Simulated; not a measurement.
NiF2:

```
Ni F
1.0
     2.87967    0.00000    0.00000
    -1.43983    2.49387    0.00000
     0.00000    0.00000    4.64550
Ni F
1 2
Direct
  0.00000 0.00000 0.00000
  0.33333 0.66667 0.25200
  0.66667 0.33333 0.74800
```

The cell comes from a database or a generator and needn't be the stable form of this composition.

Base run:

```yaml
Program: an electronic-structure code
Functional: LDA
Potentials_or_basis: built-in PAW
Cutoff: 420 eV
Density_cutoff: 1680 eV
k_mesh: 7 × 7 × 4
Occupations: gaussian, width 0.05 eV
Spin: collinear spin, random start
Starting_moments: "[0.14, 0.0, 0.0] μB"
Hubbard_terms: Ni d U = 8 eV
```

Its results: band gap on the k mesh 4.93 eV, indirect (least direct gap 5.03 eV); pressure -5.1 GPa; net moment 2.00 μB per cell; site moments Ni +1.74; F +0.09 μB; largest force 1.405 eV/Å.

The run is repeated on the same cell with these changes: hubbard terms from Ni d U = 8 eV to Ni d U = 7 eV; moments at the start from [0.14, 0.0, 0.0] to [0.52, 0.0, 0.0]. What comes out?

Band gap on the k mesh 4.77 eV, indirect (least direct gap 4.93 eV); pressure -5.6 GPa; net moment 2.00 μB per cell; site moments Ni +1.72; F +0.10 μB; largest force 1.420 eV/Å.

Caveats: the magnetic or orbital state may not be the lowest; odd divisions of the mesh miss points on the zone boundary, where band edges often lie, so the gap on the mesh can be too wide; a cell with one magnetic atom can't hold antiferromagnetic order, which such compounds often take; the PAW data sets come from PBE, with cores solved anew for the run's functional, which leaves a small shift of forces and pressure; forces of over 1 eV/Å show positions far from the minimum, so gaps and moduli don't describe the material at rest.

A k mesh can miss the band edges.

Not every run made on this cell is shown here.

Run times: two timed runs behind this (LDA+U single point; inputs of 3 atoms) took 3.2 s of wall time each, on 2 threads of Intel Xeon Platinum 8488C (Sapphire Rapids). Launch command: `dft run input.yaml --threads 2 --pin off --max-ram 5632MiB --backend cpu --events-out ev --progress --plain --runs-dir out`. The hosts were shared, and the program was a development build.
